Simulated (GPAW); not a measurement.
Crystal: TiTe.

```xyz
2
Lattice="3.6311 0.0000 0.0000 0.0000 3.6311 0.0000 0.0000 0.0000 3.6311" Properties=species:S:1:pos:R:3 pbc="T T T"
Ti    0.0000    0.0000    0.0000
Te    1.8155    1.8155    1.8155
```

The cell comes from a database or a generator and needn't be the stable form of this composition.

Base run:

```yaml
Program: GPAW 26.7.0
Functional: LDA
Potentials_or_basis: the program's PAW data sets (release 1.2.1) made for this functional
Cutoff: 450 eV
Basis: pw
k_mesh: 6 × 6 × 6
Occupations: fermi-dirac, width 0.05 eV
Spin: no spin polarisation
```

Its results: band gap on the k mesh none (metal or under the smearing width); pressure -16.6 GPa.

Task: The run is repeated on the same cell with these changes: functional from LDA to PBE; potentials or basis from the program's PAW data sets (release 1.2.1) made for this functional to GPAW PAW data sets (gpaw-data 1.2.1). What comes out?

Result: Band gap on the k mesh none (metal or under the smearing width); pressure -11.6 GPa.

Caveats: the cutoff is short for stress and forces, so pressures can be off by a GPa or more; so large a pressure means that the cell lies far from this level's equilibrium, or that cutoff or potentials fall short (some runs).

Not every run made on this cell is shown here.

Wall-clock times with 2 atoms in the input: PBE single point, 6.5 s; LDA single point, 6.7 s. They ran on one thread of Arm Neoverse V2. The times give a sense of scale, and aren't a controlled comparison. The hosts were shared with other jobs, which can slow a run.
